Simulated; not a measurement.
Method: DFT PBE, scalar-relativistic, plane waves, PAW. Settings: cutoff 420 eV, Γ-centred meshes spaced at most about 0.3 Å⁻¹, and about 0.25 Å⁻¹ or finer for metals (2π included), Gaussian smearing. No spin polarisation.

Each guess is relaxed in cell and atoms at zero pressure, on a coarse mesh first where it starts far from rest and then on a converged one. The steps can't lower the symmetry of the start, but it can rise. Energies are static (0 K, no zero-point motion).

Two unrelaxed guesses for Bi3F:

Guess 1.

```yaml
crystal:
  lattice:
    - [-3.06170, 3.06170, 3.06170]
    - [3.06170, -3.06170, 3.06170]
    - [3.06170, 3.06170, -3.06170]
  atoms:
    - { symbol: Bi, position: [0.00000, 0.50000, 0.50000] }
    - { symbol: Bi, position: [0.50000, 0.00000, 0.50000] }
    - { symbol: Bi, position: [0.50000, 0.50000, 0.00000] }
    - { symbol: F, position: [0.00000, 0.00000, 0.00000] }
```

Guess 2.

```yaml
crystal:
  lattice:
    - [3.76518, 0.00000, 0.00000]
    - [0.00000, 3.76518, 0.00000]
    - [0.00000, 0.00000, 7.27112]
  atoms:
    - { symbol: Bi, position: [0.50000, 0.50000, 0.23654] }
    - { symbol: Bi, position: [0.50000, 0.50000, 0.76346] }
    - { symbol: Bi, position: [0.00000, 0.00000, 0.50000] }
    - { symbol: F, position: [0.00000, 0.00000, 0.00000] }
```

Question: Which guess leads to the lower structure, and by how much?

Answer: Guess 2 ends lower, by 217 meV/atom. Guess 1: Im-3m at 28.7 Å³/atom → Im-3m at 30.4 Å³/atom; Guess 2: P4/mmm at 25.8 Å³/atom → P4/mmm at 25.8 Å³/atom. Counting Bi atoms around F (those within 1.25 times the shortest such distance or 1.15 times the sum of covalent radii; a plus sign parts nearer from farther groups; the shortest distance is added where it is long for a bond), the end of guess 1 has F 6 from 3.1 Å and the end of guess 2 has F 8+2 from 3.1 Å. End of guess 1. Conventional cell: a = 6.244 Å. Bi has 2 F at 3.12 Å and 4 Bi at 3.12 Å; F is surrounded by 6 Bi at 3.12 Å (long contacts). End of guess 2. Conventional cell: a = 3.759 Å, c = 7.296 Å. Bi on a site of symmetry 4mm is surrounded by 4 F at 3.09 Å, 1 Bi at 3.17 Å and 4 Bi at 3.36 Å; Bi on a site of symmetry 4/mmm is surrounded by 8 Bi at 3.36 Å, 2 F at 3.65 Å and 4 Bi at 3.76 Å; F has 8 Bi at 3.09 Å, 2 Bi at 3.65 Å and 4 F at 3.76 Å (long contacts).

Ends held by symmetry can be saddle points. Spin–orbit coupling, which can matter for Bi, is left out.
